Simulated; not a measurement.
Theory: DFT PBE, scalar-relativistic, plane waves, PAW. All cells share a 420 eV cutoff and Γ-centred k meshes spaced about 0.3 Å⁻¹ or finer (0.25 for metals, 2π included). No spin polarisation.

Relaxed structures of Be2Se, with energies over the first row. Coordination counts Se atoms around Be (those within 1.25 times the shortest such distance or 1.15 times the sum of covalent radii, 1.27 where that leaves under three; the shortest distance is added where it exceeds 1.18 times the sum of covalent radii; a slash parts the counts of unlike sites).

```csv
#,form,sites,V (Å³/atom),coordination,ΔE (meV/atom)
1,P-4m2,"Be 2g, 1d, 1c, 2g; Se 2f, 1a",15.1,Be 2/2 from 3.0 Å/4/8 from 3.8 Å,0
2,Pnma,"Be 4c, 4c; Se 4c",14.2,Be 2/3,39
```

A further structure, relaxed alike:

Space group P4/nmm:1 (No. 129). a = 3.226 Å, b = 3.226 Å, c = 8.444 Å, α = 90.00°, β = 90.00°, γ = 90.00°
| atom | site | symmetry | x | y | z |
| --- | --- | --- | --- | --- | --- |
| Be | 2a | -4m2 | 0.5000 | 0.5000 | 0.0000 |
| Be | 2c | 4mm | 0.5000 | 0.0000 | 0.7973 |
| Se | 2c | 4mm | 0.5000 | 0.0000 | 0.2857 |

Question: Place it among the others.

Answer: It is the highest, 320 meV/atom above row 1, with space group P4/nmm (No. 129) and 14.6 Å³/atom. Counting Se atoms around Be, this cell has Be 4/4 from 2.9 Å and row 1 has Be 2/2 from 3.0 Å/4/8 from 3.8 Å. Be on a site of symmetry -4m2 has 8 Be at 2.28–2.35 Å and 4 Se at 2.90 Å; around Be on a site of symmetry 4mm lie 4 Be at 2.35 Å and 4 Se at 2.39 Å; Se is surrounded by 4 Be at 2.39 Å.

Weakly bound directions are ill-defined at this level, which has no dispersion term (P4/nmm), and this can change margins and order among such cells. Row 1 has imaginary phonons (to 305i cm⁻¹), so it is a saddle point at this level. A kick in its own cell came back all the same. With atoms moved at random, row 2 came back. The further cell had no clear such test and can be a saddle point.

Wall time of the runs, where recorded: PBE cell relaxation (3 runs, 6 to 12 atoms), 47 s to 3.8 min each on one thread; PBE phonon run, 18 min on 3 threads. They ran on Arm Neoverse V2. Launch command of the longest: `dft run input.yaml --threads 3 --pin off --max-ram 7680MiB --backend cpu --events-out ev --progress --plain --runs-dir out`. This isn't a like-for-like benchmark. The hosts were shared, and the program was a development build.
